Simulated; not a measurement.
Single sheet of ZnO (a trial structure of the antiPbO type):

```
Zn O
1.0
     3.88612    0.00000    0.00000
     0.00000    3.88612    0.00000
     0.00000    0.00000   30.00000
Zn O
2 2
Direct
  0.00000 0.00000 0.50000
  0.50000 0.50000 0.50000
  0.00000 0.50000 0.51794
  0.50000 0.00000 0.48206
```

Computed with an electronic-structure code, DFT PBE+D3(BJ), scalar-relativistic, plane waves, PAW. Cutoff 420 eV; k points 8×8×1 on the computed 8-atom cell (Γ-centred); Gaussian smearing, width 0.02 eV; no spin polarisation. The sheet is isolated along c (Coulomb cut-off).

Two copies are stacked at this cell; shifts count in fractions of a and b, turns are about the origin, and heights relax. Binding counts from two free sheets, negative where bound; one atom of each layer keeps its place in the plane.

(1) What binding, spacing and gap does each stacking have?

Results:

(1)
| stacking | binding (meV/Å²) | centre to centre (Å) | between outer atoms (Å) | gap (mesh and path) |
| --- | --- | --- | --- | --- |
| Upper layer shifted by (0, 0) | -29.5 | 3.32 | 2.17 | 1.50 eV |
| Upper layer shifted by (0.5, 0.5) | -9.9 | 4.26 | 3.23 | 1.50 eV |
| Upper layer shifted by (0.5, 0) | -64.7 | 3.03 | 2.12 | 0.99 eV |

Wall time of the runs, where recorded: PBE+D3(BJ) cell relaxation (4 atoms), 7.9 s on 2 threads of Intel Xeon 6975P-C (Granite Rapids); PBE+D3(BJ) relaxation (3 runs, 8 atoms), 49 s to 3 min each on 2 threads of AMD EPYC 9R45 (Zen 5). The times give a sense of scale, and aren't a controlled comparison. The hosts were shared, and the program was a development build.
